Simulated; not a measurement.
Theory: DFT PBE, scalar-relativistic, plane waves, PAW, and for the lanthanide a 4f-in-core norm-conserving potential. All cells share a 660 eV cutoff and Γ-centred k meshes spaced at most about 0.3 Å⁻¹ (about 0.25 or finer for metals, 2π included). No spin polarisation.

Temperature and zero-point effects are left out.

Question: Order these relaxed structures of Pr3MgH2 by energy, lowest first, with the energy over the lowest of them.
1.

```
Pr Mg H
1.0
     3.69621    0.00000    0.00000
    -1.84810    3.20101    0.00000
     0.00000    0.00000   11.45796
Pr Mg H
3 1 2
Direct
  0.33333 0.66667 0.76289
  0.66667 0.33333 0.23711
  0.00000 0.00000 0.50000
  0.00000 0.00000 0.00000
  0.33333 0.66667 0.37933
  0.66667 0.33333 0.62067
```

2.

```
Pr Mg H
1.0
     5.13228    0.00000    0.00000
     0.00000    5.13228    0.00000
     0.00000    0.00000    4.96164
Pr Mg H
3 1 2
Direct
  0.00000 0.00000 0.00000
  0.50000 0.00000 0.50000
  0.00000 0.50000 0.50000
  0.50000 0.50000 0.00000
  0.50000 0.50000 0.50000
  0.00000 0.00000 0.50000
```

3.

```
Pr Mg H
1.0
     6.70932    0.00000    0.00000
    -3.35466    5.81044    0.00000
     0.00000    0.00000    3.40694
Pr Mg H
3 1 2
Direct
  0.50000 0.50000 0.00000
  0.50000 0.00000 0.00000
  0.00000 0.50000 0.00000
  0.00000 0.00000 0.50000
  0.33333 0.66667 0.50000
  0.66667 0.33333 0.50000
```

Answer: 2 (0 meV/atom), 1 (46 meV/atom), 3 (109 meV/atom). Forms: cell 2 P4/mmm; cell 1 P-3m1; cell 3 P6/mmm. Counting H atoms around Mg and Pr (those within 1.25 times the shortest such distance or 1.15 times the sum of covalent radii, 1.27 where that leaves under three; the shortest distance is added where it exceeds 1.18 times the sum of covalent radii; a slash parts the counts of unlike sites): cell 2 has Pr 2/4, Mg 2 from 2.5 Å; cell 1 has Pr 3/6, Mg 6 from 4.8 Å; cell 3 has Pr 4, Mg 6 from 3.9 Å. All come from invented guesses.

With hydrogen, zero-point motion can shift such differences by 10 meV/atom or more. Cells relaxed within their symmetry can be saddle points. Some types were kept out of the candidates beforehand, so the set may lack a known form.

The lanthanide is trivalent by construction, without f bands, f moments or other valences.
